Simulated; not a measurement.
**Relaxing Na₃Mo**

Theory: DFT PBE, scalar-relativistic, plane waves, PAW. Cutoff 420 eV, Γ-centred k mesh, Gaussian smearing, no spin polarisation in the final step.

Na₃Mo was placed on the anti-BiF3 (D0_3) structure type (Fm-3m, No. 225), with Mo in place of Bi, Na in place of F, at a guessed volume.

```
Na Mo
1.0
     0.00000    3.52790    3.52790
     3.52790    0.00000    3.52790
     3.52790    3.52790    0.00000
Na Mo
3 1
Direct
  0.50000 0.50000 0.50000
  0.25000 0.25000 0.25000
  0.75000 0.75000 0.75000
  0.00000 0.00000 0.00000
```

Cell and atoms relax at zero pressure; the relaxation can't lower the symmetry of the start.

Energies over the elements count from the elements' standard structures at the same level, with no empirical corrections.

**Question.** Which crystal results?

**Answer.** It keeps Fm-3m (No. 225). The result has the BiF3 (D0_3) structure. Conventional cell: a = 7.389 Å. Na on Wyckoff site b (1 atom of the primitive cell) has 8 Na at 3.20 Å and 6 Mo at 3.69 Å; around Na on Wyckoff site c (2 atoms of the primitive cell) lie 4 Mo at 3.20 Å, 4 Na at 3.20 Å and 6 Na at 3.69 Å; Mo is coordinated by 8 Na at 3.20 Å and 6 Na at 3.69 Å.

```xyz
4
Lattice="0.0000 3.6945 3.6945 3.6945 0.0000 3.6945 3.6945 3.6945 0.0000" Properties=species:S:1:pos:R:3 pbc="T T T"
Na    3.6945    3.6945    3.6945
Na    1.8473    1.8473    1.8473
Na    5.5418    5.5418    5.5418
Mo    0.0000    0.0000    0.0000
```

**Question.** What are its volume, energy, density and gap?

**Answer.** The volume per atom is 25.21 Å³ and the density is 2.72 g/cm³. The energy over the elements is 1.40 eV/atom and the gap on the 12×12×12 mesh is 0 eV (a metal).

The final run used a 12×12×12 mesh on its 4-atom cell and 0.10 eV smearing. For metals, differences of a few meV/atom aren't resolved. Symmetry constrained the relaxation, so the result can be a saddle point. The steps took roughly 80 core-seconds in all.

Cost: 3 runs of about 1.3 core-minutes in all, on Arm Neoverse V1 (shared hosts).